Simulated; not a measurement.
A plane-wave DFT run (scalar-relativistic PAW potentials unless the input names others): input and command.

```yaml
crystal:
  lattice:
    - [2.9039016159, 0.0, 0.0]
    - [-1.4519508079, 2.5148525694, 0.0]
    - [0.0, 0.0, 52.673105232]
  atoms:
    - { symbol: Mn, position: [0.3333333333, 0.6666666667, 0.45085933], spin: 3.48 }
    - { symbol: Mn, position: [0.6666666667, 0.3333333333, 0.4050753108], spin: 3.48 }
    - { symbol: "N", position: [0.0, 0.0, 0.4279532722], spin: -0.15 }
    - { symbol: F, position: [0.0, 0.0, 0.4755354876], spin: 0.14 }
    - { symbol: F, position: [0.0, 0.0, 0.3803332915], spin: 0.14 }
    - { symbol: Mn, position: [0.3333333333, 0.6666666667, 0.5949237046], spin: 3.48 }
    - { symbol: Mn, position: [0.0, 0.0, 0.5491375491], spin: 3.48 }
    - { symbol: "N", position: [0.6666666667, 0.3333333333, 0.5720475501], spin: -0.15 }
    - { symbol: F, position: [0.6666666667, 0.3333333333, 0.6196657547], spin: 0.14 }
    - { symbol: F, position: [0.6666666667, 0.3333333333, 0.5244687495], spin: 0.14 }
  periodic: [true, true, false]
basis:
  ecutwfc: 420
kpoints:
  mp_grid: { grid: [12, 12, 1] }
hamiltonian:
  xc: pbe
  dispersion: d3bj
scf:
  occupations: { method: gaussian, width: 0.1 }
  initial_density: { chi_scale: 0.1 }
output:
  forces: true
  eigenvalues: true
  stress: true
magnetization:
  spin_polarized: true
total_charge: 1
```

```bash
dft run input.yaml --threads 4 --pin off --max-ram 10240MiB --backend cpu --events-out ev --progress --plain --runs-dir out
```

Abridged log:
```
Basis set: ecut = 420 eV, 7485 PW (Γ), exchange–correlation on 40×40×720 points (8 copies of the dense FFT grid, shifted against one another)
Bands: 68, of which v1, the nominal top of the filled ones, is band 49 counted from 1 (48 counted from 0)
Symmetry: 6 space group operations
k-points: 19 of 144 (time reversal used)
SCF iter   1: F=—  HF=-19773.211881 eV  |F-HF|=—  |Δ(HF+E_count)|=         —  Δρ=3.12e-1 (↑2.34e-1 ↓3.12e-1) dr2=4.86e3  dr2_m=2.50e1  M=8.392 μB ∫|m|=8.587 μB  β_m=0.30  ethr=3.10e-3  ⟨swp⟩=61.6  Hψ=73891  notcnv=0  defer=124
Mixer restart at iter 1: flushing history
spin=Collinear: LDOS preconditioning applied to the charge; magnetization (m = ρ↑ − ρ↓) channel mixes plain (no charge-response kernel on spin).
SCF iter   2: F=—  HF=-19651.818616 eV  |F-HF|=—  |Δ(HF+E_count)|=    1.21e2  Δρ=1.90e-1 (↑1.84e-1 ↓1.90e-1) dr2=2.54e3  dr2_m=3.37e0  M=11.737 μB ∫|m|=11.787 μB  β_m=0.51  ethr=3.10e-3  ⟨swp⟩=18.8  Hψ=22131  notcnv=0  defer=421
SCF iter   3: F=—  HF=-19570.301965 eV  |F-HF|=—  |Δ(HF+E_count)|=    8.15e1  Δρ=2.65e-1 (↑2.65e-1 ↓1.23e-1) dr2=3.19e3  dr2_m=4.34e1  M=1.603 μB ∫|m|=4.006 μB  β_m=0.38  ethr=3.10e-3  ⟨swp⟩=39.4  Hψ=76899  notcnv=3  defer=653
SCF iter   4: F=—  HF=-19574.130526 eV  |F-HF|=—  |Δ(HF+E_count)|=    3.83e0  Δρ=7.30e-2 (↑7.30e-2 ↓5.78e-2) dr2=1.16e2  dr2_m=1.54e0  M=10.141 μB ∫|m|=10.609 μB  β_m=0.39  ethr=3.10e-3  ⟨swp⟩=22.7  Hψ=30998  notcnv=1  defer=641
SCF iter   5: F=—  HF=-19613.980375 eV  |F-HF|=—  |Δ(HF+E_count)|=    3.98e1  Δρ=4.81e-2 (↑4.68e-2 ↓4.81e-2) dr2=2.41e1  dr2_m=5.92e0  M=13.382 μB ∫|m|=14.044 μB  β_m=0.61  ethr=3.10e-3  ⟨swp⟩=15.8  Hψ=20935  notcnv=1  defer=632
SCF iter   6: F=—  HF=-19630.534060 eV  |F-HF|=—  |Δ(HF+E_count)|=    1.66e1  Δρ=2.75e-2 (↑2.32e-2 ↓2.75e-2) dr2=1.89e0  dr2_m=1.84e0  M=13.730 μB ∫|m|=14.408 μB  β_m=0.73  ethr=3.10e-3  ⟨swp⟩=12.8  Hψ=15603  notcnv=0  defer=557
SCF iter   7: F=—  HF=-19631.928278 eV  |F-HF|=—  |Δ(HF+E_count)|=    1.39e0  Δρ=2.73e-2 (↑2.73e-2 ↓1.77e-2) dr2=3.21e0  dr2_m=1.65e0  M=13.840 μB ∫|m|=14.477 μB  β_m=0.66  ethr=1.95e-3  ⟨swp⟩=9.3  Hψ=9425  notcnv=0  defer=471
SCF iter   8: F=—  HF=-19632.786161 eV  |F-HF|=—  |Δ(HF+E_count)|=   8.58e-1  Δρ=1.71e-2 (↑1.71e-2 ↓8.92e-3) dr2=7.13e0  dr2_m=4.43e-1  M=13.850 μB ∫|m|=14.471 μB  β_m=0.83  ethr=1.95e-3  ⟨swp⟩=8.1  Hψ=8952  notcnv=0  defer=431
   ...
SCF iter  14: F=—  HF=-19631.600756 eV  |F-HF|=—  |Δ(HF+E_count)|=   1.91e-3  Δρ=1.11e-3 (↑1.11e-3 ↓3.63e-4) dr2=4.00e-3  dr2_m=1.04e-3  M=14.082 μB ∫|m|=14.806 μB  β_m=0.92  ethr=2.18e-6  ⟨swp⟩=9.8  Hψ=13438  notcnv=0  defer=324
SCF iter  15: F=—  HF=-19631.599702 eV  |F-HF|=—  |Δ(HF+E_count)|=   1.05e-3  Δρ=5.48e-4 (↑5.48e-4 ↓1.39e-4) dr2=7.58e-4  dr2_m=2.78e-4  M=14.082 μB ∫|m|=14.804 μB  β_m=0.74  ethr=2.18e-6  ⟨swp⟩=6.8  Hψ=8968  notcnv=0  defer=325
SCF iter  16: F=—  HF=-19631.599474 eV  |F-HF|=—  |Δ(HF+E_count)|=   2.29e-4  Δρ=7.03e-5 (↑7.03e-5 ↓4.72e-5) dr2=3.03e-5  dr2_m=3.94e-6  M=14.083 μB ∫|m|=14.806 μB  β_m=0.76  ethr=7.81e-7  ⟨swp⟩=6.1  Hψ=7840  notcnv=0  defer=320
SCF iter  17: F=—  HF=-19631.599458 eV  |F-HF|=—  |Δ(HF+E_count)|=   1.61e-5  Δρ=3.15e-5 (↑3.15e-5 ↓1.71e-5) dr2=4.74e-6  dr2_m=6.89e-7  M=14.083 μB ∫|m|=14.806 μB  β_m=0.72  ethr=3.12e-8  ⟨swp⟩=7.7  Hψ=11211  notcnv=0  defer=316
SCF iter  18: F=—  HF=-19631.599457 eV  |F-HF|=—  |Δ(HF+E_count)|=   1.03e-6  Δρ=6.20e-6 (↑6.20e-6 ↓4.11e-6) dr2=1.73e-7  dr2_m=6.00e-8  M=14.083 μB ∫|m|=14.806 μB  β_m=0.84  ethr=4.88e-9  ⟨swp⟩=6.2  Hψ=9412  notcnv=0  defer=315
SCF iter  19: F=—  HF=-19631.599457 eV  |F-HF|=—  |Δ(HF+E_count)|=   7.39e-7  Δρ=3.33e-6 (↑3.33e-6 ↓1.65e-6) dr2=5.27e-8  dr2_m=9.66e-9  M=14.083 μB ∫|m|=14.806 μB  β_m=0.76  ethr=1.78e-10  ⟨swp⟩=9.8  Hψ=11701  notcnv=0  defer=314
SCF iter  20: F=-19631.599457 eV  HF=-19631.599457 eV  |F-HF|=2.71e-8  |Δ(HF+E_count)|=   3.41e-8  Δρ=1.20e-6 (↑1.20e-6 ↓1.06e-6) dr2=3.27e-8  dr2_m=1.01e-9  M=14.083 μB ∫|m|=14.806 μB  β_m=0.87  ethr=5.43e-11  ⟨swp⟩=80.7  Hψ=63871  notcnv=0
SCF iter  21: F=-19631.599457 eV  HF=-19631.599457 eV  |F-HF|=1.65e-9  |Δ(HF+E_count)|=   2.24e-9  Δρ=4.29e-7 (↑4.29e-7 ↓3.44e-7) dr2=2.20e-9  dr2_m=8.05e-11  M=14.083 μB ∫|m|=14.806 μB  ethr=3.37e-11  ⟨swp⟩=6.2  Hψ=11390  notcnv=0
SCF 1 converged in 21 iterations: F = -19631.599457 eV  dr2 = 2.20e-9
SCF converged after 21 iterations
an eigenvalue changed by more than its tolerance at an iteration that met the thresholds in force, so the SCF went on 1 time: the last check found none over its tolerance
Magnetization: 14.0833 μB (55.5416 up, 41.4584 down)
Absolute magnetization: 14.8076 μB (∫|ρ↑−ρ↓|, with the PAW one-centre terms)
Spin contamination: 0.2698 ħ² per cell (⟨S²⟩ above its minimum at these occupations)
Per-site moments (μB) at R_I (Å): [(3.17773958, 0.85205006), (2.99192714, 0.85169362), (-0.16070583, 0.85169362), (0.12807773, 0.87507217), (0.17542645, 0.87594968), (2.99175122, 0.85167071), (3.17838065, 0.85210011), (-0.16071999, 0.85167071), (0.17545515, 0.87595009), (0.12809162, 0.87497423)]
Free energy (F): -19631.599457 eV
Harris-Foulkes:  -19631.599457 eV  (|F-HF|=1.65e-9)
Internal energy: -19631.580941 eV  (E = F + TS)
E sigma→0 (E₀):  -19631.590199 eV
Entropy (-TS):   -0.018517 eV (-1.852 meV/atom)
Fermi energy:    72.910188 eV
  E_disp       = -1.379593  (pairwise vdW)
--- Forces (eV/Å), atoms counted from 1 ---
  atom   1  Mn     0.00000000     0.00000000     0.14630378
  atom   2  Mn     0.00000000     0.00000000    -3.40435522
  atom   3  N      0.00000000     0.00000000    -0.13092293
  atom   4  F      0.00000000     0.00000000    -0.00029815
  atom   5  F      0.00000000     0.00000000     0.29186377
  atom   6  Mn     0.00000000     0.00000000     3.40466585
  atom   7  Mn     0.00000000     0.00000000    -0.14760481
  atom   8  N      0.00000000     0.00000000     0.13158679
  atom   9  F      0.00000000     0.00000000    -0.29162959
  atom  10  F      0.00000000     0.00000000     0.00053203
--- 2D stress c σ (N/m, compression-positive) ---
      -97.054373       0.000000       0.000000
        0.000000     -97.054373       0.000000
        0.000000       0.000000       0.000000
  P = ½ c Tr σ = -97.0544 N/m
```

Apart from outputs, empty bands and the relaxation, which only the reference makes, the input differs from a reference run on usual settings in total_charge: not typed → 1; scf.initial_density.chi_scale: not typed → 0.1. The reference, at the same geometry, ended its own course with largest force 0.005 eV/Å, no gap on the mesh. This run converged in 21 SCF iterations with a total energy on another zero, largest force 3.405 eV/Å, no gap on the mesh.

Moments start parallel, and another magnetic order may lie lower. No Hubbard U is used, which oxides and halides of open 3d shells often need for their gap.

The run took 70 s on 4 threads of Intel(R) Xeon(R) 6975P-C (Granite Rapids) (shared host), peak memory 1.4 GiB.